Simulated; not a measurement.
**YbTl3 (AuCu3 type): zero-pressure volume and bulk modulus with LDA**

The task here is to estimate one member of a computed series from the others.

Computed with an electronic-structure code (DFT LDA, scalar-relativistic, plane waves, PAW, unless a step's input says otherwise).

### The starting structure

The structure is cubic, space group Pm-3m (No. 221). Conventional cell: a = 4.613 Å, b = 4.613 Å, c = 4.613 Å, α = 90.00°, β = 90.00°, γ = 90.00°. Around Yb (site symmetry m-3m) lie 12 Tl at 3.26 Å. Tl (site symmetry 4/mmm) is surrounded by 4 Yb at 3.26 Å and 8 Tl at 3.26 Å.

Structure file:

```cif
data_structure
_symmetry_space_group_name_H-M 'P 1'
_symmetry_Int_Tables_number 1
_cell_length_a 4.6130
_cell_length_b 4.6130
_cell_length_c 4.6130
_cell_angle_alpha 90.000
_cell_angle_beta 90.000
_cell_angle_gamma 90.000
_cell_volume 98.16
loop_
_atom_site_label
_atom_site_type_symbol
_atom_site_fract_x
_atom_site_fract_y
_atom_site_fract_z
_atom_site_occupancy
Yb1 Yb 0.00000 0.00000 0.00000 1
Tl1 Tl 0.00000 0.50000 0.50000 1
Tl2 Tl 0.50000 0.50000 0.00000 1
Tl3 Tl 0.50000 0.00000 0.50000 1
```

An earlier run on this cell at PBE gave 7.27 GPa at 24.541 Å³/atom (6×6×6 mesh), a metal on this mesh. The cell is compressed at this level.

Set-up of the first run:

input.yaml

```yaml
crystal:
  lattice:
    - [4.6130004011, 0.0, 0.0]
    - [0.0, 4.6130004011, 0.0]
    - [0.0, 0.0, 4.6130004011]
  atoms:
    - { symbol: Yb, position: [0.0, 0.0, 0.0] }
    - { symbol: Tl, position: [0.0, 0.5, 0.5] }
    - { symbol: Tl, position: [0.5, 0.5, 0.0] }
    - { symbol: Tl, position: [0.5, 0.0, 0.5] }
basis:
  ecutwfc: 420
  ecutrho_ratio: 4
kpoints:
  mp_grid: { grid: [6, 6, 6] }
hamiltonian:
  xc: lda
scf:
  occupations: { method: gaussian, width: 0.05 }
output:
  forces: true
  stress: true
  eigenvalues: true
```

Command:

```bash
> dft run input.yaml --threads 4 --pin off --max-ram 6144MiB --backend cpu --events-out ev --progress --plain --runs-dir out
```

Steps of the session up to this table: At the given cell; Stepping to 24.658 Å³/atom; Stepping to 24.865 Å³/atom; Volume × 0.98 of the new zero; Volume × 1.02 of the new zero; Volume × 0.96 of the new zero; Volume × 1.04 of the new zero.

One of the session's tables, all rows but one given; the rest of the session is left out.

It belongs to the step «Energy and pressure against volume». 

```
volume (Å³/atom)  energy (meV/atom)  pressure (GPa)
          23.870               7.17            2.38
          24.367               1.75            1.12
          24.865               0.00            0.00
          25.362                  ?               ?
          25.859               6.01           -1.88
```

Q: Estimate the row for volume (Å³/atom) = 25.362 from the others.

Worked estimate for «energy (meV/atom)». A straight line through the neighbours (24.865, 0.00) and (25.859, 6.01) gives 0.00 + (6.01 − 0.00) × (25.362 − 24.865) / (25.859 − 24.865) = 3.00; a parabola fitted to 3 rows on both sides gives 1.42.

**Answer.** energy (meV/atom): 1.54; pressure (GPa): -0.99. In «energy (meV/atom)» the line misses by +1.46 and the parabola by -0.12.

Wall-clock times with 4 atoms in the input, where recorded: PBE single point, 1.4 s; LDA single point (7 runs), 1.4 to 1.6 s each. They ran on 4 threads of Arm Neoverse V2. The times give a sense of scale, and aren't a controlled comparison. The hosts were shared, and the program was a development build.
